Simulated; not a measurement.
The system is TiTe.

```xyz
2
Lattice="3.6311 0.0000 0.0000 0.0000 3.6311 0.0000 0.0000 0.0000 3.6311" Properties=species:S:1:pos:R:3 pbc="T T T"
Ti    0.0000    0.0000    0.0000
Te    1.8155    1.8155    1.8155
```

The cell comes from a database or a generator and needn't be the stable form of this composition.

- Program: an electronic-structure code
- Task: single point
- Functional: PBE
- Potentials or basis: built-in PAW
- Cutoff: 420 eV (not typed: the program's choice for these potentials)
- k mesh: 7 × 7 × 7
- Occupations: fermi-dirac, width 0.05 eV
- Spin: no spin polarisation

On this cell: pressure -11.1 GPa; largest force zero by symmetry; band gap on the k mesh none (metal or under the smearing width).

The same run follows on a disturbed copy (atoms moved at random, drawn with an rms of 0.05 Å):

```
Ti Te
1.0
     3.63109    0.00000    0.00000
     0.00000    3.63109    0.00000
     0.00000    0.00000    3.63109
Ti Te
1 1
Direct
  0.00906 0.00193 0.99742
  0.48858 0.50160 0.50026
```

Task: What does the disturbed cell give?

Result: The energy (extrapolated to zero smearing) moves by +0.0 meV/atom; pressure -11.0 GPa; largest force 0.006 eV/Å; band gap on the k mesh none (metal or under the smearing width).

Forces in eV/Å, atoms in the order of the input:
```
Ti  -0.006  0.000  0.001
Te   0.006  0.000 -0.001
```

Stress tensor (GPa, compression positive):
```
-10.89   0.01  -0.04
  0.01 -11.01   0.00
 -0.04   0.00 -11.01
```

Run times: of two timed runs behind this (PBE single point; inputs of 2 atoms), the shorter needed 0.89 s of wall time and the longer 7.2 s, on one thread of Intel Xeon at 2.3 GHz. Launch command: `dft run input.yaml --threads 1 --pin off --max-ram 3584MiB --backend cpu --events-out ev --progress --plain --runs-dir out`. The hosts were shared with other jobs. The program was a development build.
